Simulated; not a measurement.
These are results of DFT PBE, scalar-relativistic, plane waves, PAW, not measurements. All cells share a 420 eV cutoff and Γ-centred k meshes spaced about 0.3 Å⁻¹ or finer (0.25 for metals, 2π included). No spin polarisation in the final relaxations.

All energies are static (0 K, no zero-point motion). All come from trial cells, and lower structures may exist.

Task: Which of these relaxed structures of HfNb3O3 is the lowest in energy?
A.

```
Hf Nb O
1.0
     3.39736   -3.39326    0.00000
     3.39736    3.39326    0.00000
    -3.35327    0.00000    4.50671
Hf Nb O
1 3 3
Direct
  0.87934 0.87934 0.96267
  0.53932 0.53932 0.11142
  0.76663 0.18991 0.53276
  0.18991 0.76663 0.53276
  0.90898 0.32117 0.28367
  0.32117 0.90898 0.28367
  0.14089 0.14089 0.86515
```

B.

```
Hf Nb O
1.0
     4.44212    0.00000    0.00000
     0.00000    4.44212    0.00000
     0.00000    0.00000    4.44028
Hf Nb O
1 3 3
Direct
  0.00000 0.00000 0.00000
  0.50000 0.00000 0.50000
  0.50000 0.50000 0.00000
  0.00000 0.50000 0.50000
  0.50000 0.00000 0.00000
  0.50000 0.50000 0.50000
  0.00000 0.50000 0.00000
```

C.

```
Hf Nb O
1.0
     6.16033    0.00000    0.00000
    -3.08017    5.33500    0.00000
     0.00000    0.00000    2.87004
Hf Nb O
1 3 3
Direct
  0.33333 0.66667 0.50000
  0.82132 0.17868 0.00000
  0.82132 0.64263 0.00000
  0.35737 0.17868 0.00000
  0.13844 0.86156 0.50000
  0.13844 0.27689 0.50000
  0.72311 0.86156 0.50000
```

D.

```
Hf Nb O
1.0
     3.18790    0.00000    0.00000
     0.00000    3.18790    0.00000
     0.00000    0.00000    8.67397
Hf Nb O
1 3 3
Direct
  0.00000 0.00000 0.00000
  0.00000 0.00000 0.50000
  0.50000 0.50000 0.71889
  0.50000 0.50000 0.28111
  0.00000 0.00000 0.74964
  0.00000 0.00000 0.25036
  0.50000 0.50000 0.00000
```

Result: A. It has space group Cm (No. 8); the next, C, with space group P-6m2 (No. 187), lies 19 meV/atom higher. Counting O atoms around Hf and Nb (those within 1.25 times the shortest such distance or 1.15 times the sum of covalent radii), the lowest has Hf 3, Nb 3 and the next has Hf 3, Nb 4.

For metals, differences of a few meV/atom aren't resolved. Spin–orbit coupling, which can matter for Hf, is left out. In Cm, P-6m2, P4/mmm at 12.6 Å³/atom, P4/mmm at 12.5 Å³/atom an odd number of electrons in the primitive cell allows no gap without spin; a larger cell or a magnetic state could open one. A magnetic state wasn't ruled out in cells without spin, among them Cm, P-6m2. Cells relaxed within their symmetry can be saddle points. Some structure types and database cells were kept out of the candidates from the start, so a known form may be missing.

Time and hardware: 8 of the runs behind this (PBE cell relaxation; inputs of 7 atoms) took 23 s to 8.2 min of wall time each (median 96 s), on one thread of Intel Xeon at 2.7 GHz. Launch command: `dft run input.yaml --threads 1 --pin off --max-ram 2560MiB --backend cpu --events-out ev --progress --plain --runs-dir out`. The hosts were shared, and the program was a development build.
